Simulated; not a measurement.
All numbers below come from DFT PBE, scalar-relativistic, plane waves, PAW, and for the lanthanide a 4f-in-core norm-conserving potential. Settings: cutoff 770 eV, Γ-centred meshes spaced at most about 0.3 Å⁻¹, and about 0.25 Å⁻¹ or finer for metals (2π included), Gaussian smearing. No spin polarisation.

All energies are static (0 K, no zero-point motion).

Compare these two cells of Er₂AlAs₃, each relaxed at this level.

A. Space group P-4m2 (No. 115), tetragonal, a = 3.988 Å, c = 8.097 Å. Around Er lie 5 As at 2.82–2.90 Å, 2 Al at 3.22 Å and 2 As at 3.22 Å; around Al lie 4 As at 2.82 Å, 4 Er at 3.22 Å and 4 As at 3.33 Å; As on a site of symmetry -4m2 is surrounded by 4 Al at 2.82 Å, 4 Er at 3.22 Å and 4 As at 3.33 Å; around As on a site of symmetry 2mm lie 5 Er at 2.82–2.90 Å, 2 Al at 3.33 Å and 2 As at 3.33 Å.

B. Space group P6/mmm (No. 191), hexagonal, a = 6.189 Å, c = 4.380 Å. Er is surrounded by 6 As at 2.83 Å, 3 Er at 3.57 Å and 3 Al at 3.57 Å; around Al lie 6 Er at 3.57 Å and 12 As at 3.79 Å; around As lie 4 Er at 2.83 Å, 4 As at 3.09 Å and 4 Al at 3.79 Å.

**Question.** Which form is favoured at zero pressure, and by what margin per atom?

**Answer.** A is lower, by 0.32 eV/atom. A has space group P-4m2 (No. 115), 21.5 Å³/atom and no gap on its mesh; B has space group P6/mmm (No. 191), 24.2 Å³/atom and no gap. Counting As atoms around Al and Er (those within 1.25 times the shortest such distance or 1.15 times the sum of covalent radii, 1.27 where that leaves under three; a plus sign parts nearer from farther groups; the shortest distance is added where it exceeds 1.18 times the sum of covalent radii), A has Er 5+2, Al 4+4 and B has Er 6, Al 12 from 3.8 Å. The denser one is the lower, and pressure would at first widen the difference. Both come from invented guesses.

Cells relaxed within their symmetry can be saddle points.

The lanthanide is trivalent by construction, without f bands, f moments or other valences.
